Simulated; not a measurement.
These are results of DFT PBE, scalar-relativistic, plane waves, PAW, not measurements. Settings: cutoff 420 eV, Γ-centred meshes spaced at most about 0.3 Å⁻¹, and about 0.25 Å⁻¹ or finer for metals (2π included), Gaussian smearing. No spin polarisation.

Each guess is relaxed in cell and atoms at zero pressure, on a coarse mesh first where it starts far from rest and then on a converged one. The steps can't lower the symmetry of the start, but it can rise. Energies are static (0 K, no zero-point motion).

Two unrelaxed guesses for Mg2SiN2:

A.

Space group I4/mmm (No. 139). a = 3.371 Å, b = 3.371 Å, c = 11.209 Å, α = 90.00°, β = 90.00°, γ = 90.00°
```csv
atom,site,symmetry,x,y,z
Mg,4d,-4m2,0.0000,0.5000,0.2500
Si,2b,4/mmm,0.5000,0.5000,0.0000
N,4e,4mm,0.0000,0.0000,0.1500
```

B.

Space group I4/mmm (No. 139). a = 5.129 Å, b = 5.129 Å, c = 6.270 Å, α = 90.00°, β = 90.00°, γ = 90.00°
| atom | site | symmetry | x | y | z |
| --- | --- | --- | --- | --- | --- |
| Mg | 4c | mmm. | 0.0000 | 0.5000 | 0.0000 |
| Si | 2a | 4/mmm | 0.0000 | 0.0000 | 0.0000 |
| N | 4d | -4m2 | 0.0000 | 0.5000 | 0.2500 |

Problem. Do they relax into the same structure? If not, which is lower?

Solution. No. A ends lower, by 0.82 eV/atom. A: I4/mmm at 12.7 Å³/atom → I4/mmm at 13.6 Å³/atom; B: I4/mmm at 16.5 Å³/atom → I4/mmm at 22.3 Å³/atom. The shortest distance is 2.08 Å (Mg–N) in the end of A and 1.91 Å (Mg–N) in the end of B. End of A. Conventional cell: a = 3.764 Å, c = 9.612 Å. Around Mg lie 4 N at 2.08 Å, 4 Mg at 2.66 Å and 4 Si at 3.05 Å; Si is surrounded by 8 Mg at 3.05 Å, 8 N at 3.06 Å and 2 N at 3.29 Å; around N lie 4 Mg at 2.08 Å, 5 N at 3.04–3.19 Å, 4 Si at 3.06 Å and 1 Si at 3.29 Å. End of B. Conventional cell: a = 5.402 Å, c = 7.641 Å. Mg is surrounded by 2 N at 1.91 Å and 2 Si at 2.70 Å; Si has 4 Mg at 2.70 Å and 8 N at 3.31 Å; N is surrounded by 2 Mg at 1.91 Å and 4 Si at 3.31 Å.

Ends held by symmetry can be saddle points. Neither end is the lowest form computed: that has space group P-3m1 (No. 164) and lies 1.04 eV/atom below the better end. Even the lowest of the cells shown lies +0.50 eV/atom against the elements. Some types were kept out of the candidates beforehand, so the set may lack a known form.
